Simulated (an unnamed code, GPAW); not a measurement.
# Photoemission of H-terminated Si(111) with 1 oxygen atom in back bonds of a 2×2 cell

What would XPS and angle-resolved spectra of H-terminated Si(111) with 1 oxygen atom in back bonds of a 2×2 cell look like?

Program: the unnamed code and GPAW 26.7.0. Level of theory: DFT, PBE, plane-wave PAW, default files, scalar-relativistic, in the first sound run; inputs show where later runs differ. Results are calculated unless marked as measured.

## Step 1: The starting structure

The cell holds 33 atoms: 8 H, 1 O and 24 Si. Cell: a = 7.679 Å, b = 7.679 Å, c = 24.184 Å, α = 90.0°, β = 90.0°, γ = 60.0°. It derives from Si. How the cell was made: terminated face; group: H; share of top atoms: 1; rest: H; oxygen in back bonds: 1; lower face: H. Regions: ad, 5 atoms (4 H and 1 O); L1, 4 atoms (4 Si); L2, 4 atoms (4 Si); L3, 4 atoms (4 Si); mid, 4 atoms (4 Si); rest, 12 atoms (8 Si and 4 H). Vacuum lies along c.

## Step 2: Relaxation

The cut or typed positions aren't at rest, and spectra shift with geometry, so the relaxation comes first. 12 atoms are held to stand for the bulk. A dipole correction cancels the field between unlike faces.

Input file input.yaml:

```yaml
crystal:
  lattice:
    - [7.6791796437, 0.0, 0.0]
    - [3.8395898218, 6.6503646517, 0.0]
    - [0.0, 0.0, 24.1837769138]
  atoms:
    - { symbol: H, position: [0.0, 0.0, 0.710549761] }
    - { symbol: H, position: [0.5, 0.0, 0.710549761] }
    - { symbol: H, position: [0.0, 0.5, 0.710549761] }
    - { symbol: H, position: [0.5, 0.5, 0.710549761] }
    - { symbol: O, position: [0.897870705, 0.20425859, 0.654236122] }
    - { symbol: Si, position: [0.0, 0.0, 0.653900215] }
    - { symbol: Si, position: [0.5, 0.0, 0.653900215] }
    - { symbol: Si, position: [0.0, 0.5, 0.653900215] }
    - { symbol: Si, position: [0.5, 0.5, 0.653900215] }
    - { symbol: Si, position: [0.833333333, 0.333333333, 0.609086991] }
    - { symbol: Si, position: [0.333333333, 0.333333333, 0.609086991] }
    - { symbol: Si, position: [0.833333333, 0.833333333, 0.609086991] }
    - { symbol: Si, position: [0.333333333, 0.833333333, 0.609086991] }
    - { symbol: Si, position: [0.833333333, 0.333333333, 0.511862353] }
    - { symbol: Si, position: [0.333333333, 0.333333333, 0.511862353] }
    - { symbol: Si, position: [0.833333333, 0.833333333, 0.511862353] }
    - { symbol: Si, position: [0.333333333, 0.833333333, 0.511862353] }
    - { symbol: Si, position: [0.166666667, 0.166666667, 0.47945414] }
    - { symbol: Si, position: [0.666666667, 0.166666667, 0.47945414] }
    - { symbol: Si, position: [0.166666667, 0.666666667, 0.47945414] }
    - { symbol: Si, position: [0.666666667, 0.666666667, 0.47945414] }
    - { symbol: Si, position: [0.166666667, 0.166666667, 0.382229501] }
    - { symbol: Si, position: [0.666666667, 0.166666667, 0.382229501] }
    - { symbol: Si, position: [0.166666667, 0.666666667, 0.382229501] }
    - { symbol: Si, position: [0.666666667, 0.666666667, 0.382229501] }
    - { symbol: Si, position: [0.0, 0.0, 0.349821288] }
    - { symbol: Si, position: [0.5, 0.0, 0.349821288] }
    - { symbol: Si, position: [0.0, 0.5, 0.349821288] }
    - { symbol: Si, position: [0.5, 0.5, 0.349821288] }
    - { symbol: H, position: [0.0, 0.0, 0.289450239] }
    - { symbol: H, position: [0.5, 0.0, 0.289450239] }
    - { symbol: H, position: [0.0, 0.5, 0.289450239] }
    - { symbol: H, position: [0.5, 0.5, 0.289450239] }
kpoints:
  mp_grid: { grid: [3, 3, 1] }
scf:
  occupations: { method: fermi_dirac, width: 0.02 }
  n_extra_bands: 23
hamiltonian:
  xc: pbe
  pseudopotentials: { kind: paw }
output:
  forces: true
  write_potential: true
  volumetric_format: []
efield:
  axis: 3
  dipole_correction: true
relax:
  f_tol: 0.03
  max_steps: 70
  constraints: [{ sites: [21, 22, 23, 24, 25, 26, 27, 28, 29, 30, 31, 32] }]
```

The run is started by

```
$ dft run input.yaml --threads 8 --pin off --max-ram 24576MiB --backend cpu --events-out ev --progress --plain --runs-dir out
```

Numbers of over 12 decimals in the logs are rounded to 6 here.

The log of the run:

```text
scf.n_extra_bands = 23 over 55 filled bands (N_el = 110.0): the run solves 78 bands
Engine: dft, aarch64-unknown-linux-gnu
Pseudopotentials: kind: paw
Pseudopotential: H, paw, valence charge 1, recommended cutoff 420 eV (normal), H.paw
Pseudopotential: O, paw, valence charge 6, recommended cutoff 420 eV (normal), O.paw
Pseudopotential: Si, paw, valence charge 4, recommended cutoff 420 eV (normal), Si.paw
Functional definition: PBE
  parameter kappa = 0.804
  parameter beta = 0.066725
  exchange = pbe_x(kappa = kappa, mu = beta*pi^2/3)
  correlation = pbe_c(beta = beta)
Crystal: 33 atoms, lattice volume = 1235.050 Å³
Basis set: ecut = 420 eV, 24063 PW (Γ), exchange–correlation on 108×108×324 points (8 copies of the dense FFT grid, shifted against one another)
Bands: 78, of which v1, the nominal top of the filled ones, is band 55 counted from 1 (54 counted from 0)
Symmetry: 2 space group operations
Space group: Cm (ITA 8), of the structure as read, at distance tolerance 1.1e-4 Å
k-points: 4 of 9 (time reversal used)
Non-local potential: H, projectors of the file, l = 0: 2, l = 1: 1
Non-local potential: O, projectors of the file, l = 0: 2, l = 1: 2, l = 2: 1
Non-local potential: Si, projectors of the file, l = 0: 2, l = 1: 2, l = 2: 2
PAW form: soft (Blöchl's): semilocal exchange-correlation on the pseudo side does not see the compensation charge
PAW one-centre angular grid: H, 110 points (default); XC on 64 Gauss nodes
PAW one-centre angular grid: O, 110 points (default); XC on 64 Gauss nodes
PAW one-centre angular grid: Si, 110 points (default); XC on 64 Gauss nodes
Initial density: superposition of atomic densities (neutral atoms: chi_scale 0, normalization atom), corrected by the library's trained network
Initial wavefunctions: pseudopotential atomic-orbital guess
Functional: x = pbe(κ = 0.804, μ = 0.219515), c = pbe(β = 0.066725)
SCF iter   1: F=—  HF=-15945.689104 eV  |F-HF|=—  |Δ(HF+E_count)|=         —  Δρ=2.58e-3  dr2=7.56e-1  ethr=1.77e-3  p=0.063 e·Å  D=9.29e-3 V/Å  ΔV_dip=-0.22 eV  dr2_dipole=7.44e-2  V_vac-E_F(+/−)=3.38/3.60 eV  ⟨swp⟩=9.0  Hψ=1818  notcnv=0  defer=19
efield: sawtooth ramp at fractional position 0.9500 (placed from the atoms, in the widest stretch of the axis that holds none; the zero of the levels goes with the place), width 0.1000; the density the first Hamiltonian is built on has a dipole p = 0.063 e·Å; the dipole correction subtracts the counter field D = 9.29e-3 V/Å, which shifts the + side's vacuum level by -0.22 eV against the − side's; the planar-averaged density in the ramp window peaks in size at 3.1e-5 e/Å³
preconditioner: auto → Resta (q_TF=auto, 1.823 Å⁻¹)  ε∞=2.9  [insulator: Δε(μ)=0.769 eV  Ē_g=7.990 eV  σ=0.020 eV  W_gap=1.00  n_scr=134 (ndim 8)  ℏωp=11.0 eV  f_vac=0.507  D(μ)=0.00/eV (n_scr^D=0)  ε∞_Penn≈2.9  vacuum switching on, ρ_ref=4.6e-3 e/Å³]
SCF iter   2: F=—  HF=-15945.605710 eV  |F-HF|=—  |Δ(HF+E_count)|=   8.34e-2  Δρ=1.80e-3  dr2=2.08e-1  ethr=6.87e-4  p=-0.102 e·Å  D=-1.50e-2 V/Å  ΔV_dip=0.36 eV  dr2_dipole=7.07e-2  V_vac-E_F(+/−)=3.90/3.54 eV  ⟨swp⟩=3.2  Hψ=465  notcnv=0  defer=60
SCF iter   3: F=—  HF=-15945.580108 eV  |F-HF|=—  |Δ(HF+E_count)|=   2.56e-2  Δρ=7.74e-4  dr2=1.92e-2  ethr=1.89e-4  p=0.011 e·Å  D=1.68e-3 V/Å  ΔV_dip=-0.04 eV  dr2_dipole=4.86e-3  V_vac-E_F(+/−)=3.68/3.72 eV  ⟨swp⟩=3.2  Hψ=396  notcnv=0  defer=60
SCF iter   4: F=—  HF=-15945.579672 eV  |F-HF|=—  |Δ(HF+E_count)|=   4.36e-4  Δρ=4.28e-4  dr2=4.21e-3  ethr=1.74e-5  p=-0.018 e·Å  D=-2.66e-3 V/Å  ΔV_dip=0.06 eV  dr2_dipole=3.79e-4  V_vac-E_F(+/−)=3.72/3.65 eV  ⟨swp⟩=2.0  Hψ=388  notcnv=0  defer=60
SCF iter   5: F=—  HF=-15945.580162 eV  |F-HF|=—  |Δ(HF+E_count)|=   4.90e-4  Δρ=1.20e-4  dr2=2.30e-4  ethr=3.82e-6  p=-0.009 e·Å  D=-1.38e-3 V/Å  ΔV_dip=0.03 eV  dr2_dipole=1.31e-7  V_vac-E_F(+/−)=3.72/3.69 eV  ⟨swp⟩=2.2  Hψ=405  notcnv=0  defer=60
SCF iter   6: F=—  HF=-15945.580249 eV  |F-HF|=—  |Δ(HF+E_count)|=   8.78e-5  Δρ=4.82e-5  dr2=3.62e-5  ethr=2.09e-7  p=-0.009 e·Å  D=-1.33e-3 V/Å  ΔV_dip=0.03 eV  dr2_dipole=6.01e-7  V_vac-E_F(+/−)=3.72/3.69 eV  ⟨swp⟩=2.0  Hψ=471  notcnv=0  defer=60
SCF iter   7: F=-15945.580269 eV  HF=-15945.580268 eV  |F-HF|=1.15e-6  |Δ(HF+E_count)|=   1.89e-5  Δρ=1.62e-5  dr2=3.71e-6  ethr=2.05e-8  p=-0.009 e·Å  D=-1.30e-3 V/Å  ΔV_dip=0.03 eV  dr2_dipole=4.63e-9  V_vac-E_F(+/−)=3.72/3.69 eV  ⟨swp⟩=12.0  Hψ=2867  notcnv=0
SCF 1 converged in 7 iterations: F = -15945.580269 eV  dr2 = 3.71e-6
  greatest PAW one-centre occupation: 0.915 electrons in one spin orbital (limit 2), on the O atom at site 4 (counted from 0), in its partial waves of l = 0
relax step   1: F+E_penalty+E_count = -15945.58026944 eV  Δ(F+E_penalty+E_count) = +0.000e0 eV  max|allowed force component| = 2.181e1 eV/Å  Δτ_max = 0.0000 Å  (7 SCF iters, dr2 threshold 2.25e-5 eV, accepted)
Initial density: handed on by an earlier stage of this run
Initial wavefunctions: those handed on with the density
iter 1 solved again at ethr=6.40e-4 eV; its pass at ethr=3.10e-3 eV (dr2=7.04e-1 eV) is discarded
SCF iter   1: F=—  HF=-15951.130409 eV  |F-HF|=—  |Δ(HF+E_count)|=         —  Δρ=9.75e-3  dr2=7.52e-1  ethr=6.40e-4  p=-0.009 e·Å  D=-1.30e-3 V/Å  ΔV_dip=0.03 eV  dr2_dipole=2.00e-3  V_vac-E_F(+/−)=3.90/3.87 eV  ⟨swp⟩=1.0  Hψ=1382  notcnv=0  defer=40
efield: sawtooth ramp at fractional position 0.9500 (handed on by an earlier solve), width 0.1000; the density the first Hamiltonian is built on has a dipole p = -0.009 e·Å; the dipole correction subtracts the counter field D = -1.30e-3 V/Å, which shifts the + side's vacuum level by +0.03 eV against the − side's; the planar-averaged density in the ramp window peaks in size at 2.6e-6 e/Å³
preconditioner: auto → Resta (q_TF=auto, 1.823 Å⁻¹)  ε∞=2.9  [insulator: Δε(μ)=0.845 eV  Ē_g=7.938 eV  σ=0.020 eV  W_gap=1.00  n_scr=134 (ndim 8)  ℏωp=11.0 eV  f_vac=0.510  D(μ)=0.00/eV (n_scr^D=0)  ε∞_Penn≈2.9  vacuum switching on, ρ_ref=4.6e-3 e/Å³]
SCF iter   2: F=—  HF=-15950.968999 eV  |F-HF|=—  |Δ(HF+E_count)|=   1.61e-1  Δρ=3.81e-3  dr2=1.37e-1  ethr=6.40e-4  p=0.015 e·Å  D=2.16e-3 V/Å  ΔV_dip=-0.05 eV  dr2_dipole=1.02e-2  V_vac-E_F(+/−)=3.93/3.98 eV  ⟨swp⟩=3.0  Hψ=515  notcnv=0  defer=40
SCF iter   3: F=—  HF=-15950.948566 eV  |F-HF|=—  |Δ(HF+E_count)|=   2.04e-2  Δρ=1.90e-3  dr2=4.32e-2  ethr=1.25e-4  p=-0.057 e·Å  D=-8.40e-3 V/Å  ΔV_dip=0.20 eV  dr2_dipole=4.93e-3  V_vac-E_F(+/−)=4.08/3.87 eV  ⟨swp⟩=2.5  Hψ=609  notcnv=0  defer=60
[...]
SCF iter   4: F=—  HF=-15953.202047 eV  |F-HF|=—  |Δ(HF+E_count)|=   8.16e-7  Δρ=6.32e-6  dr2=1.58e-6  ethr=6.09e-9  p=-0.080 e·Å  D=-1.17e-2 V/Å  ΔV_dip=0.28 eV  dr2_dipole=6.04e-7  V_vac-E_F(+/−)=4.45/4.17 eV  ⟨swp⟩=2.0  Hψ=469  notcnv=0  defer=63
SCF iter   5: F=—  HF=-15953.202047 eV  |F-HF|=—  |Δ(HF+E_count)|=   1.91e-7  Δρ=3.21e-6  dr2=1.23e-7  ethr=1.44e-9  p=-0.080 e·Å  D=-1.18e-2 V/Å  ΔV_dip=0.28 eV  dr2_dipole=1.91e-9  V_vac-E_F(+/−)=4.45/4.17 eV  ⟨swp⟩=2.0  Hψ=306  notcnv=0  defer=63
SCF iter   6: F=-15953.202047 eV  HF=-15953.202047 eV  |F-HF|=1.38e-8  |Δ(HF+E_count)|=   6.36e-9  Δρ=1.18e-6  dr2=2.24e-8  ethr=9.09e-11  p=-0.080 e·Å  D=-1.17e-2 V/Å  ΔV_dip=0.28 eV  dr2_dipole=3.98e-9  V_vac-E_F(+/−)=4.45/4.17 eV  ⟨swp⟩=10.0  Hψ=2198  notcnv=0
SCF 10 converged in 6 iterations: F = -15953.202047 eV  dr2 = 2.24e-8
relax step  10: F+E_penalty+E_count = -15953.20204706 eV  Δ(F+E_penalty+E_count) = -1.854e-4 eV  max|allowed force component| = 5.934e-3 eV/Å  Δτ_max = 0.0080 Å  (6 SCF iters, accepted)
NSCF: frozen V_eff on 4 k-points
the band table was solved once a step of the walk had ended and its energy, with any forces and stress, was formed, with the checks that follow a solve (2122 applications of the Hamiltonian). They found nothing against the state; the energy, forces and stress were not computed again (output.eigenvalues in the input reference)
WARN: The output density's exchange-correlation potential varies sharply where the density is thin. Do not read a vacuum level from v_tot or v_xc, or from such a field of the output density. On a cell that repeats whose density bears no net charge and no dipole along the vacuum's axis use v_es (v_loc + v_h of the components); under efield.dipole_correction with no amplitude use v_es + v_field, which holds any externa [...]
SCF converged after 6 iterations
Free energy (F): -15953.202047 eV
Harris-Foulkes:  -15953.202047 eV  (|F-HF|=1.38e-8)
Internal energy: -15953.202047 eV  (E = F + TS)
E sigma→0 (E₀):  -15953.202047 eV
Fermi energy:    0.115419 eV
Dipole field:    D = -0.011782 V/Å  (p = -0.080413 e·Å, saw-weighted, corrected)
Work function:   Φ+ = 4.4527 eV   Φ− = 4.1678 eV
Levels:          The Fermi level and band energies are counted from a zero that moves with the ramp; work functions are not
--- Per-component energies (eV) ---
  E_band       = -616.990699
  E_kinetic    = 1259.598148
  E_local      = -29782.269477  (includes V_loc(G=0)·N_el)
  E_nonlocal   = 685.400568
  E_hartree    = 14315.209128
  E_xc         = -1469.813145
  E_vxc        = -1307.776177  (∫ρ·V_xc dr)
  E_paw        = -12471.344056  (= ΣΔE_a)
  E_vpaw       = -102.539093  (= ΣTr[D̂ρ^β])
  E_aug_tail   = -0.007292  (compensation charges beyond the density's cutoff)
  E_efield     = 0.000474  (sawtooth field / dipole correction)
  E_vefield    = 0.186058  (∫n·V_field dr)
  E_ewald      = 11510.023605
  E_smearing   = -0.000000  (= −TS)
  E_closure    = -0.000000  (closes the sum)
  Σ components = -15953.202047   (vs F -15953.202047, Δ=0.00e0)
--- Forces (eV/Å), atoms counted from 1 ---
  atom   1  H     -0.00000000     0.00101890     0.00066139
  atom   2  H     -0.00000000     0.00041636     0.00005082
  atom   3  H     -0.00062447     0.00097095     0.00077451
  atom   4  H      0.00062447     0.00097095     0.00077451
  atom   5  O     -0.00000000     0.00593418    -0.00232105
  atom   6  Si     0.00000000    -0.00474550     0.00007932
  atom   7  Si     0.00000000    -0.00132743    -0.00011739
  atom   8  Si    -0.00032846    -0.00123492    -0.00076954
  atom   9  Si     0.00032846    -0.00123492    -0.00076954
  atom  10  Si     0.00000000    -0.00256575     0.00523450
  atom  11  Si    -0.00000000     0.00034659    -0.00095622
  atom  12  Si    -0.00067808    -0.00003719     0.00093397
  atom  13  Si     0.00067808    -0.00003719     0.00093397
  atom  14  Si    -0.00000000     0.00117245     0.00011020
  atom  15  Si    -0.00000000     0.00036439    -0.00154170
  atom  16  Si    -0.00048555    -0.00015867    -0.00076152
  atom  17  Si     0.00048555    -0.00015867    -0.00076152
  atom  18  Si    -0.00178097    -0.00039620     0.00047817
  atom  19  Si     0.00178097    -0.00039620     0.00047817
  atom  20  Si    -0.00000000     0.00059173     0.00024164
  atom  21  Si     0.00000000    -0.00039372    -0.00154765
  atom  22  Si    -0.04085729     0.07422689    -0.09076536
  atom  23  Si     0.04085729     0.07422689    -0.09076536
  atom  24  Si     0.00000000    -0.00352271    -0.14686277
  atom  25  Si     0.00000000    -0.14649264     0.02979890
  atom  26  Si     0.00000000    -0.00652661     0.84993396
  atom  27  Si    -0.00000000     0.02892762     0.93222716
  atom  28  Si    -0.00567472    -0.00683818     0.80958065
  atom  29  Si     0.00567472    -0.00683818     0.80958065
  atom  30  H     -0.00000000     0.00166102    -0.77607655
  atom  31  H      0.00000000    -0.02166320    -0.76646827
  atom  32  H      0.00622451     0.00688881    -0.78064566
  atom  33  H     -0.00622451     0.00688881    -0.78064566
  max |Σ_I F_I| component: 9.67e-5 eV/Å
--- Band table (eV) ---
  k-point 0: bands = [... 51 lower, -1.0676, -0.8975, -0.5157, -0.4435, 0.6718, 0.7759, 0.8153, 1.1603, ... 19 higher]
  k-point 1: bands = [... 51 lower, -1.5763, -1.4742, -0.9876, -0.5007, 0.8654, 1.1868, 1.6074, 1.6246, ... 19 higher]
  k-point 2: bands = [... 51 lower, -1.6356, -1.4880, -1.2522, -0.8933, 0.9365, 1.4679, 1.5706, 1.7005, ... 19 higher]
  k-point 3: bands = [... 51 lower, -1.6906, -1.6543, -1.5827, -1.1585, 1.5707, 2.0373, 2.1050, 2.2105, ... 19 higher]
--- Relaxed structure (10 steps of the walk, 10 accepted, 0 SCFs on fresh bases) ---
  F+E_penalty+E_count = -15953.20204706 eV   max|allowed force component| = 5.934e-3 eV/Å
  atoms:
    - { symbol: H, position: [0.080205, -0.160410, 0.709031] }
    - { symbol: H, position: [0.498917, 0.00216578, 0.704346] }
    - { symbol: H, position: [-0.00392205, 0.524466, 0.703890] }
    - { symbol: H, position: [0.479456, 0.524466, 0.703890] }
    - { symbol: O, position: [0.908167, 0.183666, 0.664604] }
    - { symbol: Si, position: [0.030122, -0.060243, 0.653478] }
    - { symbol: Si, position: [0.495799, 0.00840153, 0.642243] }
    - { symbol: Si, position: [-0.00377666, 0.518467, 0.641792] }
    - { symbol: Si, position: [0.485310, 0.518467, 0.641792] }
    - { symbol: Si, position: [0.818078, 0.363844, 0.616214] }
    - { symbol: Si, position: [0.329087, 0.341827, 0.610145] }
    - { symbol: Si, position: [0.826212, 0.843459, 0.607775] }
    - { symbol: Si, position: [0.330329, 0.843459, 0.607775] }
    - { symbol: Si, position: [0.837346, 0.325308, 0.516814] }
    - { symbol: Si, position: [0.332686, 0.334629, 0.512682] }
    - { symbol: Si, position: [0.832000, 0.834006, 0.511169] }
    - { symbol: Si, position: [0.333994, 0.834006, 0.511169] }
    - { symbol: Si, position: [0.166057, 0.167807, 0.479755] }
    - { symbol: Si, position: [0.666136, 0.167807, 0.479755] }
    - { symbol: Si, position: [0.166417, 0.667167, 0.479495] }
    - { symbol: Si, position: [0.670073, 0.659854, 0.480521] }
    - { symbol: Si, position: [0.166667, 0.166666667, 0.382229501] }
    - { symbol: Si, position: [0.666667, 0.166666667, 0.382229501] }
    - { symbol: Si, position: [0.166667, 0.666666667, 0.382229501] }
    - { symbol: Si, position: [0.666667, 0.666666667, 0.382229501] }
    - { symbol: Si, position: [0.0, 0.0, 0.349821288] }
    - { symbol: Si, position: [0.500000, 0, 0.349821288] }
    - { symbol: Si, position: [-5.551115123125783e-17, 0.500000, 0.349821288] }
    - { symbol: Si, position: [0.5, 0.500000, 0.349821288] }
    - { symbol: H, position: [0.0, 0.0, 0.289450239] }
    - { symbol: H, position: [0.500000, 0, 0.289450239] }
    - { symbol: H, position: [-5.551115123125783e-17, 0.500000, 0.289450239] }
    - { symbol: H, position: [0.5, 0.500000, 0.289450239] }
```

The job ended after 46 s (8 threads of Arm Neoverse V2, shared host; peak memory 2.1 GiB; 5.9 min of CPU time).

Relaxation path:

```tsv
step	energy less that of the first step (eV)	largest force component (eV/Å)
1	0.0000	21.8062
2	-5.3638	9.3788
3	-7.0626	2.6283
4	-7.4219	0.5374
5	-7.5447	0.2610
6	-7.6001	0.2270
7	-7.6169	0.1392
8	-7.6206	0.0591
9	-7.6216	0.0350
10	-7.6218	0.0059
```

The run keeps the 2 symmetry operations that it works with, so distortions that break them were not tested.

The atoms that moved most (Å):

```tsv
atom	dx	dy	dz	length
H1	0.000	-1.067	-0.037	1.067
Si6	0.000	-0.401	-0.010	0.401
Si9	-0.042	0.123	-0.293	0.320
Si8	0.042	0.123	-0.293	0.320
Si7	0.000	0.056	-0.282	0.287
O5	0.000	-0.137	0.251	0.286
Si10	0.000	0.203	0.172	0.266
H3	0.064	0.163	-0.161	0.238
```

Numbers from this step:

- free energy: -15953.2020 eV
- Fermi energy: 0.1154 eV
- symmetry operations: 2
- gap on the k-mesh: 1.115 eV
- ionisation potential, upper face: 5.011 eV
- upper vacuum level less the lowest empty level (Kohn–Sham affinity): 3.896 eV
- ionisation potential, lower face: 4.727 eV

The relaxation ends 231 meV an atom lower, with a largest force component of 0.0059 eV/Å on the free atoms.

(Continued in part 2 of 4.)

[Logs are printed without paths, hosts, clocks, repeated set-up lines and the standing remarks that a program may print on its own settings, such as how far it seeks lower states.]

[Hosts, paths, dates, database ids (printed as entryN), source tags and the programs' standing remarks are cut or masked in the printed files.]

[Maps of the electrostatic potential energy from the unnamed code leave out the sawtooth potential of an applied field or a dipole correction, so their vacuum need not be flat; work functions include it.]
